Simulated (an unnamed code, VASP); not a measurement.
# ZnO: VASP beside the unnamed code

```
Zn O
1.0
     3.27074    0.00000    0.00000
    -1.63537    2.83254    0.00000
     0.00000    0.00000   17.50000
Zn O
2 2
Direct
  0.33333 0.66667 0.25714
  0.50000 0.00000 0.47714
  0.66667 0.33333 0.25714
  0.16667 0.33333 0.47714
```

Alike in both runs: task single point; functional PBE; dispersion D3(BJ); k mesh 9 × 9 × 1; occupations gaussian, width 0.05 eV; no spin polarisation.

|  | VASP | unnamed code |
| --- | --- | --- |
| version | VASP 6.6.1 | unnamed code |
| potentials or method | VASP PAW PBE potentials, release 64 (Zn, O) | scalar-relativistic, plane waves, PAW |
| plane-wave cutoff (eV) | 520 | 420 |
| valence electrons in the cell | 36 | 36 |

|  | VASP | unnamed code | unnamed code less VASP |
| --- | --- | --- | --- |
| gap on the k mesh at the Fermi level (eV) | 1.30 | 1.30 | -0.002 |
| least direct gap on the mesh (eV) | 1.30 | 1.30 | -0.002 |
| rms of the force components (eV/Å) | 0.039 | 0.039 | +0.0003 |

The unnamed code warned: «xc_potential_rough_in_thin_density».

How long it took:

- unnamed code: 12 s of wall time on 1 thread of an Intel Xeon Platinum 8259CL (Skylake/Cascade Lake), started by `dft run input.yaml --threads 1 --pin off --max-ram 3072MiB --backend cpu --events-out ev --progress --plain --runs-dir out`.

Each time is that of a single run on a shared host, so it is rough. A time includes anything else that the run computed. The unnamed code was a development build. These times show the scale of the cost.
